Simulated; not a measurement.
Method: DFT PBE, scalar-relativistic, plane waves, PAW. All cells share a 420 eV cutoff and Γ-centred k meshes spaced about 0.3 Å⁻¹ or finer (0.25 for metals, 2π included). No spin polarisation.

Temperature and zero-point effects are left out.

Compare these two cells of Ti₄C₃, each relaxed at this level.

1.

```cif
data_structure
_symmetry_space_group_name_H-M 'I4/mmm'
_symmetry_Int_Tables_number 139
_cell_length_a 4.3111
_cell_length_b 4.3111
_cell_length_c 8.6971
_cell_angle_alpha 90.000
_cell_angle_beta 90.000
_cell_angle_gamma 90.000
_cell_volume 161.64
loop_
_atom_site_label
_atom_site_type_symbol
_atom_site_symmetry_multiplicity
_atom_site_Wyckoff_symbol
_atom_site_fract_x
_atom_site_fract_y
_atom_site_fract_z
_atom_site_occupancy
Ti1 Ti 4 c 0.50000 0.00000 0.00000 1
Ti2 Ti 4 e 0.50000 0.50000 0.26311 1
C1 C 4 d 0.50000 0.00000 0.25000 1
C2 C 2 a 0.00000 0.00000 0.00000 1
```

2.

```cif
data_structure
_symmetry_space_group_name_H-M 'R-3m:H'
_symmetry_Int_Tables_number 166
_cell_length_a 3.0946
_cell_length_b 3.0946
_cell_length_c 29.3350
_cell_angle_alpha 90.000
_cell_angle_beta 90.000
_cell_angle_gamma 120.000
_cell_volume 243.29
loop_
_atom_site_label
_atom_site_type_symbol
_atom_site_symmetry_multiplicity
_atom_site_Wyckoff_symbol
_atom_site_fract_x
_atom_site_fract_y
_atom_site_fract_z
_atom_site_occupancy
Ti1 Ti 6 c 0.33333 0.66667 0.78887 1
Ti2 Ti 6 c 0.66667 0.33333 0.95938 1
C1 C 6 c 0.00000 0.00000 0.75323 1
C2 C 3 a 0.00000 0.00000 0.00000 1
```

Question: Which would you expect to be lower, and how large is the difference?

Answer: Cell 2 is lower, by 12 meV/atom. Cell 1 has space group I4/mmm (No. 139), 11.5 Å³/atom and no gap on its mesh; cell 2 has space group R-3m (No. 166), 11.6 Å³/atom and no gap. Counting C atoms around Ti (those within 1.25 times the shortest such distance or 1.15 times the sum of covalent radii, 1.27 where that leaves under three; a slash parts the counts of unlike sites), cell 1 has Ti 4/5 and cell 2 has Ti 3/6. In cell 1, Ti on a site of symmetry mmm has 4 C at 2.16–2.17 Å; Ti on a site of symmetry 4mm is surrounded by 5 C at 2.06–2.16 Å; C on a site of symmetry -4m2 is surrounded by 6 Ti at 2.16–2.17 Å; 1 more site not described. In cell 2, around Ti on its first site lie 3 C at 2.07 Å; Ti on its second site has 6 C at 2.15–2.24 Å; around C on a site of symmetry 3m lie 3 Ti at 2.07 Å and 3 Ti at 2.24 Å; 1 more site not described. Both come from trial cells of a structure search.

For metals, differences of a few meV/atom aren't resolved. Trial moments fell under 0.15 μB along the way in I4/mmm and R-3m; another start might hold them. With atoms moved at random, cell 1 and cell 2 came back.

Wall times, where recorded: PBE single point (2 runs, 7 atoms), 8.8 to 9.4 s each on one thread; PBE cell relaxation (2 runs, 7 atoms), 23 to 56 s each on one thread; PBE phonon run, 15 min on 3 threads. They ran on AMD EPYC 9R45 (Zen 5). Launch command of the longest: `dft run input.yaml --threads 3 --pin off --max-ram 7680MiB --backend cpu --events-out ev --progress --plain --runs-dir out`. This isn't a like-for-like benchmark. The hosts were shared, and the program was a development build.
